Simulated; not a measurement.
This In2GaAs3 structure is the end of a relaxation. The cell was found from a structure generator's guess, not taken from experiment.

Level of theory: DFT PBE, scalar-relativistic, plane waves, PAW. Cutoff 420 eV, Γ-centred mesh, Gaussian smearing, no spin polarisation.

```cif
data_structure
_symmetry_space_group_name_H-M 'P 1'
_symmetry_Int_Tables_number 1
_cell_length_a 4.2728
_cell_length_b 4.2728
_cell_length_c 10.4922
_cell_angle_alpha 90.000
_cell_angle_beta 90.000
_cell_angle_gamma 120.000
_cell_volume 165.89
loop_
_atom_site_label
_atom_site_type_symbol
_atom_site_fract_x
_atom_site_fract_y
_atom_site_fract_z
_atom_site_occupancy
In1 In 0.00000 0.00000 0.00533 1
In2 In 0.33333 0.66667 0.66029 1
Ga1 Ga 0.66667 0.33333 0.33273 1
As1 As 0.00000 0.00000 0.75117 1
As2 As 0.33333 0.66667 0.40486 1
As3 As 0.66667 0.33333 0.09563 1
```

Formation energies are uncorrected and refer to the elements' standard structures at the same level.

**Question.** What space group does it have?

**Answer.** P3m1 (No. 156), with In and Ga ordered on zinc blende sites. Conventional cell: a = 4.273 Å, c = 10.492 Å. In on its first site is surrounded by 4 As at 2.64–2.67 Å; In on its second site has 4 As at 2.64–2.68 Å; Ga is surrounded by 4 As at 2.49–2.58 Å; As on its first site has 4 In at 2.64–2.67 Å; 2 more sites not described.

**Question.** How far does it lie from the elements in energy?

**Answer.** −0.26 eV/atom. A negative formation energy is needed for stability but isn't enough: competing phases decide.

**Question.** Is it a metal?

**Answer.** There is no gap on the 12×12×4 mesh, but valence and conduction bands meet within 0.015 eV, so at this level it has a zero gap rather than a metal's Fermi surface.

The last run used a 12×12×4 mesh (in the run's order of axes) for its 6-atom cell and Gaussian smearing of 0.10 eV. The zero gap may come from the functional, which often closes small gaps. The reference form of As is held partly by dispersion forces, which this level lacks. A structure relaxed within its symmetry needn't be a true minimum.

Wall times with 6 atoms in the input, where recorded: PBE single point, 11 s; PBE cell relaxation (2 runs), 96 s to 6.7 min each. They ran on one thread of AMD EPYC (Zen 3). Launch command: `dft run input.yaml --threads 1 --pin off --max-ram 2560MiB --backend cpu --events-out ev --progress --plain --runs-dir out`. The times give a sense of scale, and aren't a controlled comparison. The hosts were shared with other jobs. The program was a development build.
